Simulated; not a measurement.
## Si6Ge, before and after

Recipe of this trial structure of Si6Ge: random cell by space group and Wyckoff sites (I4/mmm, No. 139). The dimensions are guesses.

start:

Space group I4/mmm (No. 139). a = 6.251 Å, b = 6.251 Å, c = 6.999 Å, α = 90.00°, β = 90.00°, γ = 90.00°
```json
{"atom": "Si", "site": "4d", "symmetry": "-4m2", "x": "0.0000", "y": "0.5000", "z": "0.2500"}
{"atom": "Si", "site": "8f", "symmetry": "..2/m", "x": "0.2500", "y": "0.2500", "z": "0.2500"}
{"atom": "Ge", "site": "2a", "symmetry": "4/mmm", "x": "0.0000", "y": "0.0000", "z": "0.0000"}
```

Theory: DFT PBE, scalar-relativistic, plane waves, PAW. Cutoff 420 eV, Gaussian smearing, Γ-centred meshes. Cell and atoms relax first on a coarse mesh, the cell is then made exact in the group found at 0.06 to 0.08 Å, and last on a converged mesh; the steps can't lower the symmetry of their start. No spin polarisation.

end:

Space group I4/mmm (No. 139). a = 7.047 Å, b = 7.047 Å, c = 4.930 Å, α = 90.00°, β = 90.00°, γ = 90.00°
| atom | site | symmetry | x | y | z |
| --- | --- | --- | --- | --- | --- |
| Si | 4d | -4m2 | 0.0000 | 0.5000 | 0.2500 |
| Si | 8f | ..2/m | 0.7500 | 0.7500 | 0.7500 |
| Ge | 2a | 4/mmm | 0.0000 | 0.0000 | 0.0000 |

The symmetry stays I4/mmm (No. 139). The volume per atom shrinks by 10.5 %, from 19.5 to 17.5 Å³. The shortest distance goes from 2.21 Å (Si–Si) to 2.46 Å (Si–Si). The ratio c/a of the conventional cell changes by a factor of 0.62.

```yaml
Volume_per_atom: 17.49 Å³
Density: 3.27 g/cm³
Formation_energy: +0.42 eV/atom
Gap_on_the_8×8×8_mesh_of_the_7-atom_cell: 0 eV (a metal)
```

The zero of energy is the elements' standard structures at the same level; no fitted shifts are applied. The separate elements lie lower, so it is unstable against them.

The last run used Gaussian smearing of 0.10 eV. A structure relaxed within its symmetry needn't be a true minimum. Another cell of the same search, in Pm, lies 191 meV/atom lower, so this cell isn't the stable form at this level.

Timing: 3 of the runs behind this (PBE cell relaxation; inputs of 7 to 14 atoms) took 28 s to 2.3 min of wall time each, on 1 to 4 threads of Intel Xeon Platinum 8488C (Sapphire Rapids). Launch command of the longest: `dft run input.yaml --threads 4 --pin off --max-ram 10240MiB --backend cpu --events-out ev --progress --plain --runs-dir out`. The hosts were shared, and the program was a development build.
